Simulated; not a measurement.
All numbers below come from DFT PBE, scalar-relativistic, plane waves, PAW. All cells share a 420 eV cutoff and Γ-centred k meshes spaced at most about 0.3 Å⁻¹ (about 0.25 or finer for metals, 2π included). No spin polarisation.

All energies are static (0 K, no zero-point motion).

Problem. Order these relaxed structures of Sc₂GaAs₃ by energy, lowest first, with the energy over the lowest of them.
A. Space group I4/mmm (No. 139), tetragonal, a = 3.821 Å, c = 17.062 Å. Around Sc lie 6 As at 2.70–2.88 Å; around Ga lie 4 As at 2.70 Å and 2 As at 2.87 Å; As on a site of symmetry 4mm has 5 Sc at 2.70–2.79 Å and 1 Ga at 2.87 Å; As on a site of symmetry 4/mmm is surrounded by 4 Ga at 2.70 Å and 2 Sc at 2.88 Å.
B. Space group Amm2 (No. 38), orthorhombic, a = 3.802 Å, b = 3.879 Å, c = 15.268 Å. Around Sc on its first site lie 4 As at 2.74 Å, 2 As at 2.96 Å, 2 Ga at 3.01 Å and 2 As at 3.15 Å; around Sc on its second site lie 4 As at 2.79 Å, 2 Ga at 2.91 Å, 2 As at 2.97 Å and 2 As at 3.37 Å; around Ga lie 4 As at 2.72 Å, 4 Sc at 2.91–3.01 Å and 4 As at 3.28–3.44 Å; around As on its first site lie 4 Ga at 2.72 Å and 4 Sc at 2.96–2.97 Å; 2 more sites not described.
C. Space group P6/mmm (No. 191), hexagonal, a = 6.111 Å, c = 4.083 Å. Sc is surrounded by 6 As at 2.70 Å, 3 Ga at 3.53 Å and 3 Sc at 3.53 Å; Ga is surrounded by 6 Sc at 3.53 Å and 12 As at 3.67 Å; around As lie 4 Sc at 2.70 Å, 4 As at 3.06 Å and 4 Ga at 3.67 Å.

Solution. A (0 meV/atom), B (93 meV/atom), C (243 meV/atom). Counting As atoms around Ga and Sc (those within 1.25 times the shortest such distance or 1.15 times the sum of covalent radii, 1.27 where that leaves under three; a plus sign parts nearer from farther groups; the shortest distance is added where it exceeds 1.18 times the sum of covalent radii; a slash parts the counts of unlike sites): A has Sc 6, Ga 6; B has Sc 6+2/8, Ga 4+2; C has Sc 6, Ga 12 from 3.7 Å. All come from invented guesses.

Cells relaxed within their symmetry can be saddle points. Some candidate types were left out of the draw beforehand, so a known form may be missing.
